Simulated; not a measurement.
WF5 (I4/m) at 2 levels of theory

One geometry, relaxed with PBE; plane waves with PAW potentials, scalar-relativistic. Collinear spin, ending at 1.0 μB a primitive cell. Gaps are the least over mesh and band path; pressure is positive in compression.

```xyz
6
Lattice="-3.6704 3.6704 2.0039 3.6704 -3.6704 2.0039 3.6704 3.6704 -2.0039" Properties=species:S:1:pos:R:3 pbc="T T T"
W     0.0000    0.0000    0.0000
F     3.0625   -1.8990    2.0039
F     0.0000    0.0000    2.0039
F     0.6079    5.5694    0.0000
F     1.7714    0.6079    0.0000
F     1.8990    3.0625    2.0039
```

```
level  cutoff (eV)    k mesh  gap (eV)  pressure (GPa)  largest moment (μB)
  PBE          420  10×10×10         0             0.0                 0.40
```

Question: What comes out on the same cell with LDA?

Answer:
```csv
level,cutoff (eV),k mesh,gap (eV),pressure (GPa),largest moment (μB)
LDA,420,10×10×10,0,-5.7,0.39
```

Spin-orbit coupling matters for the bands of heavy elements and is left out. The cell holds layers, chains or molecules and no dispersion correction was added, so their binding is poorly described.

It was reached by relaxing an invented guess, and it needn't be the stable form of this composition.

Cost: 3 of the runs behind this (inputs of 6 atoms) needed 1.8 to 2 min of wall time each, on one thread of Intel Xeon 6975P-C (Granite Rapids). Among them: PBE cell relaxation, 1.8 min; LDA single point, 2 min. The times give a sense of scale, and aren't a controlled comparison. The hosts were shared, and the program was a development build.
